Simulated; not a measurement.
CaS built on the rocksalt prototype, relaxed with r2SCAN in a PAW code. Space group Fm-3m (No. 225), cubic; a = 5.696 Å in the conventional setting, 23.10 Å³ an atom. Ca is surrounded by 6 S at 2.85 Å; S is surrounded by 6 Ca at 2.85 Å.

The axes x, y and z are those of this cell:
```xyz
2
Lattice="0.0000 2.8479 2.8479 2.8479 0.0000 2.8479 2.8479 2.8479 0.0000" Properties=species:S:1:pos:R:3 pbc="T T T"
Ca    0.0000    0.0000    0.0000
S     2.8479    2.8479    2.8479
```

Unstrained: The PBE gap is indirect, 2.363 eV (Γ to X), below the direct gap of 3.169 eV at X. The r2SCAN gap is indirect, 2.801 eV (Γ to X), below the direct gap of 3.629 eV at X. With HSE06 the valence top lies at Γ and the conduction bottom at X, 3.411 eV higher; the smallest vertical gap, at X, is 4.317 eV. Meshes: PBE 8×8×8, r2SCAN 8×8×8, HSE06 6×6×6. Strains are changes of length per length, and xy shears are angles. After each strain the atoms were relaxed again with r2SCAN within the symmetry that the strain leaves, so tilts or polar shifts that break it weren't tested; points keep the names that they have in the unstrained zone. Calculated for a static, non-magnetic cell.

Question: Estimate what epitaxial -1.13 % in the plane normal to [111], free normal strain +0.79 % does to the gap.

Answer: PBE: the gap goes from 2.363 to 2.294 eV (-0.069 eV); with r2SCAN the top three valence levels at Γ, degenerate before, become 2+1 from the top over 107 meV. r2SCAN: the gap goes from 2.801 to 2.729 eV (-0.072 eV). HSE06: the gap goes from 3.411 to 3.336 eV (-0.075 eV). The r2SCAN energy rises by 2.3 meV an atom.

Question: Apply biaxial +3.35 % in x and y, z held. How far does the gap move, against the unstrained cell?

Answer: PBE: the gap goes from 2.363 to 2.478 eV (+0.115 eV). r2SCAN: the gap goes from 2.801 to 2.915 eV (+0.114 eV). HSE06: the gap goes from 3.411 to 3.534 eV (+0.123 eV). The r2SCAN energy rises by 23.0 meV an atom.

Question: Estimate what xy shear, engineering strain (angle) -0.31 % does to the gap.

Answer: PBE: the gap goes from 2.363 to 2.355 eV (-0.008 eV); with r2SCAN the top three valence levels at Γ, degenerate before, become 1+1+1 from the top over 17 meV. r2SCAN: the gap goes from 2.801 to 2.793 eV (-0.008 eV). HSE06: the gap goes from 3.411 to 3.403 eV (-0.008 eV). The r2SCAN energy rises by 0.0 meV an atom.

The meshes of the hybrids are coarse, so their gaps aren't converged to the digits shown.

The splittings at Γ are without spin-orbit coupling, which regroups them where it is of like size or larger.

Wall times with 2 atoms in the input: PBE single point (4 runs), 0.79 to 3.9 s each; r2SCAN single point (4 runs), 1.8 to 7.4 s each; HSE06 single point (4 runs), 23 s to 2.6 min each. They ran on 2 to 4 threads (processor not recorded). Launch command of the longest: `dft run input.yaml --threads 2 --pin off --max-ram 2211MiB --backend cpu --events-out ev --progress --plain --runs-dir out`. Each time covers all that its run computed. The program was a development build.
